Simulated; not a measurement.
**Mg started in the widest void in rocksalt SrO, 65 atoms, charge 0**

All numbers come from an electronic-structure code (PAW, plane waves, no spin–orbit coupling) at the single k point (¼, ¼, ¼) without its symmetry partners. The atoms were relaxed with PBEsol in a fixed cell; other functionals are single points on those atoms unless said otherwise. The valence top and gap of the host come from its small cell on a dense mesh, with the band extrema sought between the mesh points, lined up by the mean potential, PBEsol gap 3.20 eV, r²SCAN gap 3.79 eV.

Relaxed structure:

```cif
data_structure
_symmetry_space_group_name_H-M 'P 1'
_symmetry_Int_Tables_number 1
_cell_length_a 10.2455
_cell_length_b 10.2455
_cell_length_c 10.2455
_cell_angle_alpha 90.000
_cell_angle_beta 90.000
_cell_angle_gamma 90.000
_cell_volume 1075.47
loop_
_atom_site_label
_atom_site_type_symbol
_atom_site_fract_x
_atom_site_fract_y
_atom_site_fract_z
_atom_site_occupancy
O1 O 0.25138 0.00195 0.00227 1
O2 O 0.24795 0.99387 0.50217 1
O3 O 0.24793 0.50174 0.99423 1
O4 O 0.26405 0.48607 0.48653 1
O5 O 0.75052 0.99942 0.99975 1
O6 O 0.74757 0.00216 0.49930 1
O7 O 0.74759 0.49892 0.00252 1
O8 O 0.75665 0.50155 0.50194 1
O9 O 0.00231 0.25094 0.00228 1
O10 O 0.99422 0.24751 0.50212 1
O11 O 0.99982 0.75013 0.99980 1
O12 O 0.00254 0.74720 0.49933 1
O13 O 0.50212 0.24749 0.99418 1
O14 O 0.48641 0.26359 0.48651 1
O15 O 0.49933 0.74722 0.00251 1
O16 O 0.50194 0.75631 0.50195 1
O17 O 0.00231 0.00193 0.25137 1
O18 O 0.99980 0.99937 0.75054 1
O19 O 0.99422 0.50175 0.24794 1
O20 O 0.00250 0.49891 0.74757 1
O21 O 0.50212 0.99387 0.24793 1
O22 O 0.49925 0.00218 0.74755 1
O23 O 0.48658 0.48601 0.26410 1
O24 O 0.50196 0.50154 0.75663 1
O25 O 0.26371 0.26319 0.26371 1
O26 O 0.24805 0.24758 0.75601 1
O27 O 0.24802 0.75565 0.24799 1
O28 O 0.25093 0.74745 0.74771 1
O29 O 0.75599 0.24766 0.24801 1
O30 O 0.74773 0.25057 0.74770 1
O31 O 0.74775 0.74739 0.25095 1
O32 O 0.75110 0.75076 0.75107 1
Sr1 Sr 0.00013 0.99975 0.00019 1
Sr2 Sr 0.99504 0.99466 0.50131 1
Sr3 Sr 0.99509 0.50096 0.99504 1
Sr4 Sr 0.00045 0.49922 0.49959 1
Sr5 Sr 0.50137 0.99463 0.99504 1
Sr6 Sr 0.49965 0.00005 0.49957 1
Sr7 Sr 0.49957 0.49928 0.00046 1
Sr8 Sr 0.52390 0.52356 0.52387 1
Sr9 Sr 0.25079 0.25056 0.00082 1
Sr10 Sr 0.22613 0.22585 0.52422 1
Sr11 Sr 0.24919 0.75461 0.99506 1
Sr12 Sr 0.25088 0.74910 0.49931 1
Sr13 Sr 0.75509 0.24879 0.99507 1
Sr14 Sr 0.74960 0.25050 0.49935 1
Sr15 Sr 0.75026 0.74983 0.00006 1
Sr16 Sr 0.75469 0.75427 0.50140 1
Sr17 Sr 0.25079 0.00040 0.25081 1
Sr18 Sr 0.24910 0.99463 0.75506 1
Sr19 Sr 0.22619 0.52380 0.22620 1
Sr20 Sr 0.25089 0.49904 0.74956 1
Sr21 Sr 0.75506 0.99465 0.24909 1
Sr22 Sr 0.75028 0.99964 0.75025 1
Sr23 Sr 0.74959 0.49901 0.25085 1
Sr24 Sr 0.75468 0.50113 0.75470 1
Sr25 Sr 0.00081 0.25048 0.25079 1
Sr26 Sr 0.99504 0.24880 0.75506 1
Sr27 Sr 0.99508 0.75465 0.24914 1
Sr28 Sr 0.00003 0.74980 0.75026 1
Sr29 Sr 0.52417 0.22584 0.22610 1
Sr30 Sr 0.49945 0.25056 0.74958 1
Sr31 Sr 0.49937 0.74918 0.25084 1
Sr32 Sr 0.50148 0.75424 0.75471 1
Mg1 Mg 0.37506 0.37466 0.37508 1
```

Chemical potentials μ are those of reference phases of the elements at zero temperature by the same functional (the usual solids, diamond for C, grey Sn, and the molecules H2, N2, O2, F2, Cl2, Br2 and S8).

| functional | E(defect) − E(host) − Σ nμ + q·E_VBM (eV) | monopole (eV) | alignment (eV) | formation energy at E_F = VBM (eV) | moment (μB) | wall time, shared host |
| --- | --- | --- | --- | --- | --- | --- |
| PBEsol | 4.78 | 0.00 | 0.00 | 4.78 | 0 (no spin) | 5.6 s on NVIDIA GB200 (relaxation) |

Q: Estimate the formation energy and moment that r²SCAN gives on these atoms.

A: 5.57 eV at E_F = VBM, moment 0 (no spin).

r²SCAN one-electron levels near the gap (the ten most localised at most), from the host's valence top:

| level (eV) | spin | filling | atoms sharing it | element of the atom with most weight |
| --- | --- | --- | --- | --- |
| -0.23 | both | 2.00 | 13.1 | O |
| -0.23 | both | 2.00 | 15.7 | O |
| -0.23 | both | 2.00 | 16.1 | O |
| -0.21 | both | 2.00 | 12.8 | O |
| -0.21 | both | 2.00 | 14.2 | O |

The runs had no spin polarisation though PBEsol leaves holes or close levels at the Fermi level; a state of higher spin may be lower.

All elements are taken at their own reference at once; growth conditions shift these energies, within the limits that competing phases set.

One k point and a cell of this size can leave errors of several tenths of an eV in such numbers.
